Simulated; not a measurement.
These are results of DFT PBE, scalar-relativistic, plane waves, PAW, not measurements. All cells share a 420 eV cutoff and Γ-centred k meshes spaced at most about 0.3 Å⁻¹ (about 0.25 or finer for metals, 2π included). Cells run with spin keep no moment; the others have no spin polarisation.

These are static total energies at zero pressure.

Two relaxed structures of NiGe3O4:

A.

```cif
data_structure
_symmetry_space_group_name_H-M 'P4mm'
_symmetry_Int_Tables_number 99
_cell_length_a 5.0430
_cell_length_b 5.0430
_cell_length_c 5.0869
_cell_angle_alpha 90.000
_cell_angle_beta 90.000
_cell_angle_gamma 90.000
_cell_volume 129.37
loop_
_atom_site_label
_atom_site_type_symbol
_atom_site_symmetry_multiplicity
_atom_site_Wyckoff_symbol
_atom_site_fract_x
_atom_site_fract_y
_atom_site_fract_z
_atom_site_occupancy
Ni1 Ni 1 b 0.50000 0.50000 0.01345 1
Ge1 Ge 2 c 0.50000 0.00000 0.22569 1
Ge2 Ge 1 b 0.50000 0.50000 0.57224 1
O1 O 4 d 0.25816 0.25816 0.39831 1
```

B.

```cif
data_structure
_symmetry_space_group_name_H-M 'I-4m2'
_symmetry_Int_Tables_number 119
_cell_length_a 6.0919
_cell_length_b 6.0919
_cell_length_c 9.6861
_cell_angle_alpha 90.000
_cell_angle_beta 90.000
_cell_angle_gamma 90.000
_cell_volume 359.47
loop_
_atom_site_label
_atom_site_type_symbol
_atom_site_symmetry_multiplicity
_atom_site_Wyckoff_symbol
_atom_site_fract_x
_atom_site_fract_y
_atom_site_fract_z
_atom_site_occupancy
Ni1 Ni 2 d 0.50000 0.00000 0.25000 1
Ge1 Ge 4 f 0.50000 0.00000 0.02233 1
Ge2 Ge 2 c 0.00000 0.50000 0.25000 1
O1 O 8 i 0.20778 0.50000 0.11693 1
```

**Question.** Which form is favoured at zero pressure, and by what margin per atom?

**Answer.** B is lower, by 7 meV/atom. A has space group P4mm (No. 99), 16.2 Å³/atom and no gap on its mesh; B has space group I-4m2 (No. 119), 22.5 Å³/atom and a gap of 0.59 eV. The shortest distance is 1.94 Å (Ge–O) in A and 1.81 Å (Ge–O) in B. B holds Ge–Ge units of three or more atoms (shortest 2.64 Å); in A the shortest Ge–Ge distance is 3.08 Å. In A, Ni is surrounded by 1 Ge at 2.24 Å, 4 O at 2.61 Å and 5 Ge at 2.74–2.84 Å; Ge on a site of symmetry 2mm is surrounded by 4 O at 1.99 Å and 2 Ni at 2.74 Å; O has 3 Ge at 1.94–1.99 Å, 2 O at 2.44 Å, 2 O at 2.60 Å and 1 Ni at 2.61 Å; 1 more site not described. In B, Ni has 2 Ge at 2.21 Å; around Ge on a site of symmetry 2mm lie 2 O at 1.85 Å, 1 Ni at 2.21 Å and 1 Ge at 2.64 Å; O is surrounded by 2 Ge at 1.81–1.85 Å; 1 more site not described. Both come from invented guesses. The lowest form computed isn't among them: it has space group P4mm (No. 99), 15.5 Å³/atom and lies 225 meV/atom below the best shown.

The k mesh leaves some 4 meV/atom of noise in the energy of each metallic cell. Weakly bound directions are ill-defined at this level, which has no dispersion term (I-4m2), and this can change margins and order among such cells. Kohn–Sham gaps at this level usually fall short of measured ones. In such compounds of Ni a zero gap at this level may well be an artefact, since no Hubbard U is applied. Cells relaxed within their symmetry can be saddle points. Some types were kept out of the candidates beforehand, so the set may lack a known form.
